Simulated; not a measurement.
**SrTe: a single-point run**

The task is a single-point run on SrTe. The structure is shown as the input types it. The cell is built on a prototype (zincblende) and needn't be the phase found in nature.

Program: an electronic-structure code. Level of theory: density functional or hybrid calculation with the settings of its input, plane waves (as first typed). These are calculated values, not measurements.

1 further run of the same task is left out (it didn't finish).

**1. The system as given**

Symmetry: F-43m, No. 216, cubic system. The conventional cell has a = 7.450 Å, b = 7.450 Å, c = 7.450 Å, α = 90.00°, β = 90.00°, γ = 90.00°. Sr (site symmetry -43m) has 4 Te at 3.23 Å as nearest neighbours. Te (site symmetry -43m) has 4 Sr at 3.23 Å as nearest neighbours.

Structure file:

```
CELL_PARAMETERS angstrom
0.00000 3.72483 3.72483
3.72483 0.00000 3.72483
3.72483 3.72483 0.00000
ATOMIC_POSITIONS crystal
Sr 0.00000 0.00000 0.00000
Te 0.25000 0.25000 0.25000
```

**2. Running it**

Input file input.yaml:

```yaml
crystal:
  lattice:
    - [0.0, 3.7248317961, 3.7248317961]
    - [3.7248317961, 0.0, 3.7248317961]
    - [3.7248317961, 3.7248317961, 0.0]
  atoms:
    - { symbol: Sr, position: [0.0, 0.0, 0.0] }
    - { symbol: Te, position: [0.25, 0.25, 0.25] }
kpoints:
  mp_grid: { grid: [4, 4, 4] }
hamiltonian:
  xc: r2scan
scf:
  occupations: { method: fixed }
  n_extra_bands: 4
  mixing: { beta: 0.005 }
  max_iter: 71
output:
  forces: true
  stress: true
  eigenvalues: true
```

Launch:

```console
$ dft run input.yaml --threads 4 --pin off --max-ram 3686MiB --backend cpu --events-out ev --progress --plain --runs-dir out
```

**Question.** How will this run end, and is anything wrong with its input?

The program finished normally. That alone doesn't make the input a sound one.

Look at the input: scf.mixing.beta is 0.005. The risk: mixing too weak. Here it converged all the same; such a setting changes the road, not the converged state.

To check: delete scf.mixing.beta (the default then holds).

Of two timed runs behind this (inputs of 2 atoms), the shorter took 3.5 s of wall time and the longer 4.1 s, on 4 threads (processor not recorded). Of these: r2SCAN single point, 3.5 s. The program was a development build.
